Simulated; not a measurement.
## Gd2ZrN3 (P-3m1) at 3 levels of theory

One geometry, relaxed with PBE; plane waves with PAW potentials, scalar-relativistic unless the row names spin-orbit coupling. Collinear spin, ending at 13.9 μB a primitive cell. Gaps are the least over mesh and band path; pressure is positive in compression.

Space group P-3m1 (No. 164). a = 3.402 Å, b = 3.402 Å, c = 8.455 Å, α = 90.00°, β = 90.00°, γ = 120.00°
```
atom  site  symmetry       x       y       z
  Gd    2d       3m. 0.6667  0.3333  0.6707
  Zr    1a      -3m. 0.0000  0.0000  0.0000
   N    2d       3m. 0.3333  0.6667  0.8531
   N    1b      -3m. 0.0000  0.0000  0.5000
```

| level | cutoff (eV) | k mesh | gap (eV) | pressure (GPa) | largest moment (μB) |
| --- | --- | --- | --- | --- | --- |
| PBE | 420 | 12×12×4 | 0 | 0.0 | 6.82 |

Q: What comes out on the same cell with PBEsol, PBE with spin-orbit coupling?

A:
| level | cutoff (eV) | k mesh | gap (eV) | pressure (GPa) | largest moment (μB) |
| --- | --- | --- | --- | --- | --- |
| PBEsol | 420 | 12×12×4 | 0 | -6.2 | 6.82 |
| PBE with spin-orbit coupling | 420 | 12×12×4 | 0 | -0.2 | 6.59 |

Spin-orbit coupling matters for the bands of heavy elements and enters only rows that name it.

The cell was found from a proposed guess, not taken from experiment. The 4f shell has no Hubbard U here.

Timing: 5 of the runs behind this (inputs of 6 atoms) needed 14 s to 3.5 min of wall time each (median 60 s), on one thread of AMD EPYC 9R45 (Zen 5). For example: PBE cell relaxation (2 runs), 14 to 60 s each; PBEsol single point, 69 s; PBE single point with spin-orbit coupling, 3.5 min. This isn't a like-for-like benchmark. The hosts were shared, and the program was a development build.
